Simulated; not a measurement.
# Quasiparticle gap of Ta2O5 (Pmmm)

Wanted: the gap of Ta2O5 (Pmmm) with a many-body correction, and the time that it takes.

Program: an electronic-structure code. Level of theory: PBE, then G0W0 on it, plane waves, PAW. Results are calculated unless marked as measured.

### 1. Set-up

Symmetry: Pmmm, No. 47, orthorhombic system. The conventional cell has a = 3.677 Å, b = 3.897 Å, c = 6.217 Å, α = 90.00°, β = 90.00°, γ = 90.00°. Nearest to Ta lie 6 O at 1.95 to 2.16 Å. Nearest to Ta lie 6 O at 1.84 to 1.98 Å. Nearest to O lie 3 Ta at 1.98 to 2.16 Å. Nearest to O lie 2 Ta at 1.95 Å. Nearest to O lie 2 Ta at 1.84 Å. Nearest to O lie 2 Ta at 1.95 Å. Farther neighbours and most contacts between anions are not listed.

The cell and positions come from the Crystallography Open Database and are kept as given unless a step says otherwise. Spin-orbit coupling is left out unless a step names it. The default PAW set here is soft_2. Its files were made with PBE.

### 2. The PBE band structure

Levels along a band path and on the mesh show where this functional puts the band edges.

This step: DFT, PBE, plane waves, PAW.

Contents of input.yaml:

```yaml
crystal:
  lattice:
    - [3.677, 0.0, 0.0]
    - [0.0, 3.897, 0.0]
    - [0.0, 0.0, 6.217]
  atoms:
    - { symbol: Ta, position: [0.5, 0.0, 0.5] }
    - { symbol: Ta, position: [0.0, 0.0, 0.0] }
    - { symbol: O, position: [0.0, 0.0, 0.319] }
    - { symbol: O, position: [0.0, 0.0, 0.681] }
    - { symbol: O, position: [0.5, 0.5, 0.5] }
    - { symbol: O, position: [0.5, 0.0, 0.0] }
    - { symbol: O, position: [0.0, 0.5, 0.0] }
kpoints:
  mp_grid: { grid: [6, 6, 4] }
  band_path:
    path:
      - [[0.0, 0.0, 0.0], [0.5, 0.0, 0.0], [0.5, 0.5, 0.0], [0.0, 0.5, 0.0], [0.0, 0.0, 0.0], [0.0, 0.0, 0.5], [0.5, 0.0, 0.5], [0.5, 0.5, 0.5], [0.0, 0.5, 0.5], [0.0, 0.0, 0.5]]
      - [[0.5, 0.0, 0.0], [0.5, 0.0, 0.5]]
      - [[0.0, 0.5, 0.0], [0.0, 0.5, 0.5]]
      - [[0.5, 0.5, 0.0], [0.5, 0.5, 0.5]]
    npoints: 10
hamiltonian:
  xc: pbe
scf:
  occupations: { method: fermi_dirac, width: 0.02 }
  n_extra_bands: 6
output:
  eigenvalues: true
  forces: true
  stress: true
  write_density: true
  write_potential: true
  elf: true
  volumetric_format: npy
```

Run with:

```sh
> dft run input.yaml --threads 3 --pin off --max-ram 64512MiB --backend cuda --events-out ev --progress --plain --runs-dir out --devices 1 --max-vram 24GiB  # rebuilt from the run's record
```

Numbers of over 12 decimals in the logs are rounded to 6 here.

Log:

```text
scf.n_extra_bands = 6 over 28 filled bands (N_el = 56.0): the run solves 34 bands
GPUs: using 1 of 1 available (devices: 1).
Engine: dft, x86_64-unknown-linux-gnu
Pseudopotentials: kind: paw
Pseudopotential: Ta, paw, valence charge 13, recommended cutoff 420 eV (normal), Ta.paw
Pseudopotential: O, paw, valence charge 6, recommended cutoff 420 eV (normal), O.paw
Functional definition: PBE
  parameter kappa = 0.804
  parameter beta = 0.066725
  exchange = pbe_x(kappa = kappa, mu = beta*pi^2/3)
  correlation = pbe_c(beta = beta)
device memory: the entry about to start is reckoned to put 2.5 GiB on a device that reports 57.3 GiB free (of which the cap on the GPU budget leaves the run 24.0 GiB)
GPU FFT provider: cuFFT
GPU libraries: cuBLAS 13.8.2, cuFFT 12.4.0, cuSOLVER 12.3.4
Crystal: 7 atoms, lattice volume = 89.085 Å³
Basis set: ecut = 420 eV, 1749 PW (Γ), exchange–correlation on 50×54×90 points (8 copies of the dense FFT grid, shifted against one another)
Bands: 34, of which v1, the nominal top of the filled ones, is band 28 counted from 1 (27 counted from 0)
Symmetry: 8 space group operations
Space group: Pmmm (ITA 47), of the structure as read, at distance tolerance 4.5e-5 Å
k-points: 48 of 144
Non-local potential: Ta, projectors of the file, l = 0: 3, l = 1: 2, l = 2: 2, l = 3: 1
Non-local potential: O, projectors of the file, l = 0: 2, l = 1: 2, l = 2: 1
PAW form: soft (Blöchl's): semilocal exchange-correlation on the pseudo side does not see the compensation charge
PAW one-centre angular grid: Ta, 590 points (default); XC on 64 Gauss nodes
PAW one-centre angular grid: O, 110 points (default); XC on 64 Gauss nodes
Initial density: superposition of atomic densities (neutral atoms: chi_scale 0, normalization atom), corrected by the library's trained network
Initial wavefunctions: pseudopotential atomic-orbital guess
GPU buffer pool allocated for 30375 grid points (all kernels)
GPU transforms: local potential and band sums: pruned to the plane-wave sphere, on 25×27×45
Functional: x = pbe(κ = 0.804, μ = 0.219515), c = pbe(β = 0.066725)
SCF iter   1: F=—  HF=-22706.747651 eV  |F-HF|=—  |Δ(HF+E_count)|=         —  Δρ=8.13e-3  dr2=7.16e-2  ethr=1.77e-3  ⟨swp⟩=6.1  Hψ=6940  notcnv=0
preconditioner: auto → Resta (q_TF=auto, 2.525 Å⁻¹)  ε∞=6.6  [insulator: Δε(μ)=0.537 eV  Ē_g=10.506 eV  σ=0.020 eV  W_gap=1.00  n_scr=20 (ndim 8)  ℏωp=24.9 eV  f_vac=0.093  D(μ)=0.00/eV (n_scr^D=0)  ε∞_Penn≈6.6]
SCF iter   2: F=—  HF=-22706.735034 eV  |F-HF|=—  |Δ(HF+E_count)|=   1.26e-2  Δρ=4.03e-3  dr2=1.31e-2  ethr=1.28e-4  ⟨swp⟩=2.2  Hψ=2849  notcnv=0  defer=24
SCF iter   3: F=—  HF=-22706.733538 eV  |F-HF|=—  |Δ(HF+E_count)|=   1.50e-3  Δρ=1.99e-3  dr2=4.58e-3  ethr=2.33e-5  ⟨swp⟩=2.0  Hψ=2561  notcnv=0  defer=24
SCF iter   4: F=—  HF=-22706.733030 eV  |F-HF|=—  |Δ(HF+E_count)|=   5.09e-4  Δρ=4.57e-4  dr2=2.31e-4  ethr=8.18e-6  ⟨swp⟩=2.0  Hψ=2507  notcnv=0  defer=24
SCF iter   5: F=—  HF=-22706.733022 eV  |F-HF|=—  |Δ(HF+E_count)|=   7.29e-6  Δρ=4.05e-4  dr2=1.23e-4  ethr=4.12e-7  ⟨swp⟩=2.0  Hψ=2832  notcnv=0  defer=24
SCF iter   6: F=—  HF=-22706.733048 eV  |F-HF|=—  |Δ(HF+E_count)|=   2.58e-5  Δρ=9.44e-5  dr2=7.23e-6  ethr=2.20e-7  ⟨swp⟩=2.0  Hψ=2481  notcnv=0  defer=24
SCF iter   7: F=—  HF=-22706.733283 eV  |F-HF|=—  |Δ(HF+E_count)|=   2.35e-4  Δρ=6.60e-5  dr2=2.96e-6  ethr=1.29e-8  ⟨swp⟩=2.3  Hψ=2946  notcnv=0  defer=23
SCF iter   8: F=—  HF=-22706.733283 eV  |F-HF|=—  |Δ(HF+E_count)|=   1.25e-7  Δρ=2.10e-5  dr2=2.47e-7  ethr=5.29e-9  ⟨swp⟩=2.0  Hψ=2474  notcnv=0  defer=23
SCF iter   9: F=-22706.733283 eV  HF=-22706.733283 eV  |F-HF|=1.21e-8  |Δ(HF+E_count)|=   2.11e-7  Δρ=4.97e-6  dr2=2.56e-8  ethr=1.79e-10  ⟨swp⟩=11.9  Hψ=12666  notcnv=0
SCF 1 converged in 9 iterations: F = -22706.733283 eV  dr2 = 2.56e-8
  greatest PAW one-centre occupation: 0.999 electrons in one spin orbital (limit 2), on the Ta atom at site 1 (counted from 0), in its partial waves of l = 0
device memory: the entry about to start is reckoned to put 3.6 GiB on a device that reports 57.2 GiB free (of which the cap on the GPU budget leaves the run 24.0 GiB)
NSCF: frozen V_eff on 124 k-points, pencils in batches of 32, up to order 152
SCF converged after 9 iterations
Free energy (F): -22706.733283 eV
Harris-Foulkes:  -22706.733283 eV  (|F-HF|=1.21e-8)
Internal energy: -22706.733240 eV  (E = F + TS)
E sigma→0 (E₀):  -22706.733262 eV
Entropy (-TS):   -0.000043 eV (-0.006 meV/atom)
Fermi energy:    9.373908 eV
--- Per-component energies (eV) ---
  E_band       = -474.431199
  E_kinetic    = 1603.654093
  E_local      = -3739.101560  (includes V_loc(G=0)·N_el)
  E_nonlocal   = 268.528849
  E_hartree    = 1336.605069
  E_xc         = -803.217885
  E_vxc        = -875.118767  (∫ρ·V_xc dr)
  E_paw        = -17584.745049  (= ΣΔE_a)
  E_vpaw       = -405.619067  (= ΣTr[D̂ρ^β])
  E_aug_tail   = 0.012633  (compensation charges beyond the density's cutoff)
  E_ewald      = -3788.469389
  E_smearing   = -0.000043  (= −TS)
  E_closure    = 0.000000  (closes the sum)
  Σ components = -22706.733283   (vs F -22706.733283, Δ=0.00e0)
--- Forces (eV/Å), atoms counted from 1 ---
  atom   1  Ta    -0.00000000     0.00000000     0.00000000
  atom   2  Ta    -0.00000000     0.00000000    -0.00000000
  atom   3  O      0.00000000     0.00000000     0.85514937
  atom   4  O     -0.00000000     0.00000000    -0.85514937
  atom   5  O      0.00000000     0.00000000    -0.00000000
  atom   6  O      0.00000000     0.00000000     0.00000000
  atom   7  O     -0.00000000     0.00000000     0.00000000
  max |Σ_I F_I| component: 6.34e-27 eV/Å
--- Stress (GPa, compression-positive) ---
        9.184050       0.000000       0.000000
        0.000000      -0.844159      -0.000000
        0.000000      -0.000000      17.330943
  P = ⅓ Tr σ = 8.5569 GPa (85.569 kbar)
--- Band table (eV; the first three rows and the last of 48) ---
  k-point 0: bands = [... 24 lower, 7.6714, 8.3480, 8.4287, 8.6187, 9.6117, 10.0311, 10.3877, 11.4701, ... 2 higher]
  k-point 1: bands = [... 24 lower, 7.2578, 8.0909, 8.4152, 8.6168, 10.0390, 10.0569, 10.5246, 11.6619, ... 2 higher]
  k-point 2: bands = [... 24 lower, 7.2119, 7.9960, 8.4030, 8.6146, 10.0471, 10.5009, 10.6800, 11.6483, ... 2 higher]
  k-point 47: bands = [... 24 lower, 6.0371, 6.6884, 8.3336, 9.2576, 10.1698, 12.4116, 12.5833, 13.3957, ... 2 higher]
```

The job ended after 7.3 s (1 × NVIDIA H100 80GB HBM3 (shared by 3 runs) with 3 threads of AMD EPYC 7R13 (Zen 3), shared host; peak memory 1 GiB; 11 s of CPU time).

Numbers from this step:

- pressure: 8.557 GPa
- filled bands: 28
- gap: 0.2113 eV
- valence top at: R
- conduction bottom at: X
- least direct gap: 0.3807 eV

Over mesh and path the gap is 0.211 eV, from k = (0.500, 0.500, 0.500) to k = (0.500, 0.000, 0.000). The least direct gap found is 0.381 eV, at k = (0.500, 0.500, 0.000). The pressure in this cell is 9 GPa; the cell is kept.

The electronic bands at the labelled points (eV, zero at the top of the highest nominally filled band):

```csv
point,band 25,band 26,band 27,band 28,band 29,band 30,band 31,band 32
Γ,-1.59,-0.91,-0.83,-0.64,0.35,0.77,1.13,2.21
halfway,-2.06,-1.19,-1.11,-0.97,0.69,0.71,1.65,3.69
X,-2.17,-1.53,-1.21,-1.15,0.21,0.33,2.35,3.32
halfway,-2.30,-2.05,-0.90,-0.61,0.36,1.86,3.14,3.31
S,-2.32,-1.76,-0.85,0.00,0.38,3.29,3.34,4.23
halfway,-2.26,-1.80,-0.83,-0.58,0.78,3.49,3.90,3.92
Y,-2.46,-1.74,-1.38,-0.81,0.59,2.27,3.67,3.71
halfway,-2.10,-1.48,-1.42,-1.00,0.50,2.24,2.33,2.44
Γ,-1.59,-0.91,-0.83,-0.64,0.35,0.77,1.13,2.21
halfway,-2.00,-1.17,-0.84,-0.64,0.78,0.80,1.27,2.40
Z,-2.05,-1.26,-0.85,-0.64,0.79,1.24,1.42,2.39
halfway,-2.45,-1.24,-1.15,-1.07,0.90,1.16,1.25,3.74
U,-2.44,-1.43,-1.14,-1.06,0.28,0.83,1.45,3.08
halfway,-2.70,-2.34,-1.33,-0.57,0.87,1.91,2.90,3.12
R,-3.22,-2.57,-0.92,0.00,0.91,3.15,3.33,4.14
halfway,-2.77,-2.18,-1.10,-0.57,1.36,3.51,3.88,4.03
T,-2.47,-1.83,-1.79,-1.36,1.43,3.05,3.67,3.72
halfway,-2.16,-1.95,-1.50,-1.24,1.36,2.31,2.44,3.05
Z,-2.05,-1.26,-0.85,-0.64,0.79,1.24,1.42,2.39
jump to X,-2.17,-1.53,-1.21,-1.15,0.21,0.33,2.35,3.32
halfway,-2.44,-1.47,-1.16,-1.15,0.25,0.59,1.87,3.18
U,-2.44,-1.43,-1.14,-1.06,0.28,0.83,1.45,3.08
jump to Y,-2.46,-1.74,-1.38,-0.81,0.59,2.27,3.67,3.71
halfway,-2.37,-2.26,-1.77,-0.99,1.01,2.64,3.67,3.71
T,-2.47,-1.83,-1.79,-1.36,1.43,3.05,3.67,3.72
jump to S,-2.32,-1.76,-0.85,0.00,0.38,3.29,3.34,4.23
```

ELF in the ac plane at fractional y = 0.000, with atoms of Ta and O within 0.2 Å of it. It is the smooth field of the valence electrons, not physical close to the nuclei.

Ten even steps from '_' (0.03) to '@' (0.81), each cell a mean:
```
--**%%--++@@##**%%@@==++%%++
%%%%##::==@@@@@@@@%%----##%%
**++::__::##%%@@%%**::..--++
----::__..::++++==::__..::--
@@%%**--..__......__..==##%%
%%@@@@**--________..==%%@@@@
==##@@%%==..______..++@@@@**
==##@@%%--..::::::..==@@@@**
@@@@@@++::++##%%##==::##@@@@
@@%%**::==%%%%##%%##----##%%
::::....**%%--..++%%++..::::
........**%%--__==%%++......
####++::++%%##++%%%%==::++##
@@@@@@==--**%%%%%%++::**@@@@
**%%@@##--::====--::--%%@@##
--##@@%%==..______..++@@@@**
##@@@@##--________..==%%@@%%
@@@@%%==..__________::**%%@@
++==::..__::====--..__..--==
==--..__::++%%%%##++..__::==
%%%%++..==%%@@@@@@%%--::**%%
==##%%--++@@%%##@@@@==++%%**
__==%%==**@@**--##@@==++%%--
```
Columns run along a (3.7 Å), rows up along c (6.2 Å). Atoms in or near the plane, at fractional coordinates: Ta at (0.50, 0.50), Ta at (0.00, 0.00), O at (0.00, 0.32), O at (0.00, 0.68), O at (0.50, 0.00).

Electrostatic potential energy in the ac plane at fractional y = 0.000, with atoms of Ta and O within 0.2 Å of it. With pseudopotentials it is smooth inside the atoms' cores, unlike the true potential.

Ten even steps from '_' (-69 eV) to '@' (11 eV), each cell a mean:
```
__..--**##**==--==**##++--__
::--++##%%%%**++**%%%%**++--
++**##%%@@@@@@@@@@@@@@%%##**
%%%%%%@@@@@@@@@@@@@@@@@@%%%%
##%%@@@@@@@@@@@@@@@@@@@@@@%%
==++##@@@@@@@@@@@@@@@@@@##++
::==**@@@@@@%%%%@@@@@@%%++--
::==**@@@@%%######%%@@%%++--
++++%%%%##**++==++**%%%%##++
%%%%@@%%**==::..::++##%%@@%%
@@@@@@##++::______--**%%@@@@
@@@@@@##++::______--**%%@@@@
@@@@@@%%**--..__..==**%%@@@@
++**%%%%##++======**##%%##**
--==**@@%%##****####%%%%**==
::--**@@@@@@%%%%%%@@@@%%++--
==++##@@@@@@@@@@@@@@@@@@**==
**##@@@@@@@@@@@@@@@@@@@@%%##
%%%%@@@@@@@@@@@@@@@@@@@@%%%%
**####%%@@@@@@@@@@@@@@%%##**
--==**##@@%%##**##@@%%##++==
__..==**%%**====++##%%**--..
____--**##++--::==**##++::__
```
Columns run along a (3.7 Å; values clipped at the 3rd and 97th percentile), rows up along c (6.2 Å). Atoms in or near the plane, at fractional coordinates: Ta at (0.50, 0.50), Ta at (0.00, 0.00), O at (0.00, 0.32), O at (0.00, 0.68), O at (0.50, 0.00).

[end of part 1 of 2]

[Paths, hosts, dates, memory and timing lines, banners, echoed tables and standing remarks are left out of the program output.]

[Logs are printed without paths, hosts, clocks, repeated set-up lines and the standing remarks that a program may print on its own settings, such as how far it seeks lower states.]

[Runs of the session that timed out or met a known fault of the program may be left out.]

[Cells called generated may have been cut or substituted from an entry of the Crystallography Open Database or the Materials Project.]

[Hosts, paths, dates, database ids (printed as entryN), source tags and the programs' standing remarks are cut or masked in the printed files.]

[Where an RPA ε∞ is given, it is that of the G0W0 mesh and is not shown converged in it. Names of k-points follow the symmetry that the program found, which can be lower than the space group named. Band edges on a path are those of the sampled points; other points can move an edge, and change direct to indirect where valleys lie close.]

[Hybrid gaps are those of their k-mesh and are not shown converged in it.]
